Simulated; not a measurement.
Method: DFT PBE, scalar-relativistic, plane waves, PAW. Settings: cutoff 420 eV, Γ-centred meshes spaced at most about 0.3 Å⁻¹, and about 0.25 Å⁻¹ or finer for metals (2π included), Gaussian smearing. No spin polarisation.

These are static total energies at zero pressure.

Question: Order these relaxed structures of BiSb2O2 by energy, lowest first, with the energy over the lowest of them.
A.

```
Sb Bi O
1.0
     4.17187    0.00000    0.00000
     0.00000    4.17187    0.00000
     0.00000    0.00000    6.47137
Sb Bi O
2 1 2
Direct
  0.50000 0.50000 0.50000
  0.00000 0.00000 0.00000
  0.50000 0.50000 0.00000
  0.00000 0.00000 0.69125
  0.00000 0.00000 0.30875
```

B.

```
Sb Bi O
1.0
    -1.90306    1.90306    7.02833
     1.90306   -1.90306    7.02833
     1.90306    1.90306   -7.02833
Sb Bi O
2 1 2
Direct
  0.66074 0.66074 0.00000
  0.33926 0.33926 0.00000
  0.00000 0.00000 0.00000
  0.75000 0.25000 0.50000
  0.25000 0.75000 0.50000
```

C.

```
Sb Bi O
1.0
    -2.41461    2.41461    4.81619
     2.41461   -2.41461    4.81619
     2.41461    2.41461   -4.81619
Sb Bi O
2 1 2
Direct
  0.25000 0.75000 0.50000
  0.75000 0.25000 0.50000
  0.00000 0.00000 0.00000
  0.26289 0.26289 0.00000
  0.73711 0.73711 0.00000
```

D.

```
Sb Bi O
1.0
     3.82105    0.00000    0.00000
    -1.91053    3.30913    0.00000
     0.00000    0.00000    8.29461
Sb Bi O
2 1 2
Direct
  0.33333 0.66667 0.31859
  0.66667 0.33333 0.68141
  0.00000 0.00000 0.00000
  0.33333 0.66667 0.59854
  0.66667 0.33333 0.40147
```

Answer: B (0 meV/atom), D (105 meV/atom), C (342 meV/atom), A (765 meV/atom). Forms: B I4/mmm; D P-3m1; C I4/mmm; A P4/mmm. All come from invented guesses.

These runs have no spin–orbit coupling, which can matter for Bi and Sb. In I4/mmm at 20.4 Å³/atom, P-3m1, I4/mmm at 22.5 Å³/atom, P4/mmm an odd number of electrons in the primitive cell allows no gap without spin; a larger cell or a magnetic state could open one. Cells relaxed within their symmetry can be saddle points. Some types were kept out of the candidates beforehand, so the set may lack a known form.
